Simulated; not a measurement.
The calculation used an electronic-structure code, DFT PBE, scalar-relativistic, plane waves, PAW. Settings: cutoff 420 eV, Γ-centred meshes spaced at most about 0.3 Å⁻¹, and about 0.25 Å⁻¹ or finer for metals (2π included), Gaussian smearing. No spin polarisation.

Each guess is relaxed in cell and atoms at zero pressure, on a coarse mesh first where it starts far from rest and then on a converged one. The steps can't lower the symmetry of the start, but it can rise. Energies are static (0 K, no zero-point motion).

Two unrelaxed guesses for MgCd2TeSe2:

A.

```yaml
crystal:
  lattice:
    - [4.37274, 0.00000, 0.00000]
    - [-2.18637, 3.78691, 0.00000]
    - [0.00000, 0.00000, 9.74924]
  atoms:
    - { symbol: Mg, position: [0.00000, 0.00000, 0.50000] }
    - { symbol: Cd, position: [0.33333, 0.66667, 0.97732] }
    - { symbol: Cd, position: [0.66667, 0.33333, 0.02268] }
    - { symbol: Te, position: [0.00000, 0.00000, 0.00000] }
    - { symbol: Se, position: [0.00000, 0.00000, 0.78301] }
    - { symbol: Se, position: [0.00000, 0.00000, 0.21699] }
```

B.

```yaml
crystal:
  lattice:
    - [4.61912, 0.00000, 0.00000]
    - [0.00000, 4.61912, 0.00000]
    - [0.00000, 0.00000, 8.98563]
  atoms:
    - { symbol: Mg, position: [0.50000, 0.50000, 0.50000] }
    - { symbol: Cd, position: [0.00000, 0.00000, 0.23770] }
    - { symbol: Cd, position: [0.00000, 0.00000, 0.76230] }
    - { symbol: Te, position: [0.00000, 0.00000, 0.00000] }
    - { symbol: Se, position: [0.50000, 0.50000, 0.00000] }
    - { symbol: Se, position: [0.00000, 0.00000, 0.50000] }
```

Question: Where do they end, and which end is lower?

Answer: A ends lower, by 231 meV/atom. A: P-3m1 at 26.9 Å³/atom → P-3m1 at 30.2 Å³/atom; B: P4/mmm at 32.0 Å³/atom → P4/mmm at 32.2 Å³/atom. Counting Se or Te atoms around Cd and Mg (for each partner element, those within 1.25 times its shortest distance or 1.15 times the sum of covalent radii, where it is the nearest in units of that sum or under 1.3), the end of A has Mg 2, Cd 6 and the end of B has Mg 4, Cd 2. End of A. Conventional cell: a = 4.193 Å, c = 11.908 Å. Mg is surrounded by 2 Se at 2.44 Å; Cd has 3 Se at 2.85 Å and 3 Te at 3.15 Å; Te is surrounded by 6 Cd at 3.15 Å and 2 Se at 3.52 Å; around Se lie 1 Mg at 2.44 Å, 3 Cd at 2.85 Å and 1 Te at 3.52 Å. End of B. Conventional cell: a = 3.962 Å, c = 12.293 Å. Around Mg lie 4 Se at 2.80 Å; Cd has 1 Te at 3.04 Å and 1 Se at 3.10 Å; around Te lie 4 Se at 2.80 Å and 2 Cd at 3.04 Å; Se on its first site has 4 Te at 2.80 Å; 1 more site not described.

Ends held by symmetry can be saddle points. Neither end is the lowest form computed: that has space group P-3m1 (No. 164) and lies 0.34 eV/atom below the better end. Spin–orbit coupling, which can matter for Te, is left out. Some structure types and database cells were kept out of the candidates from the start, so a known form may be missing.
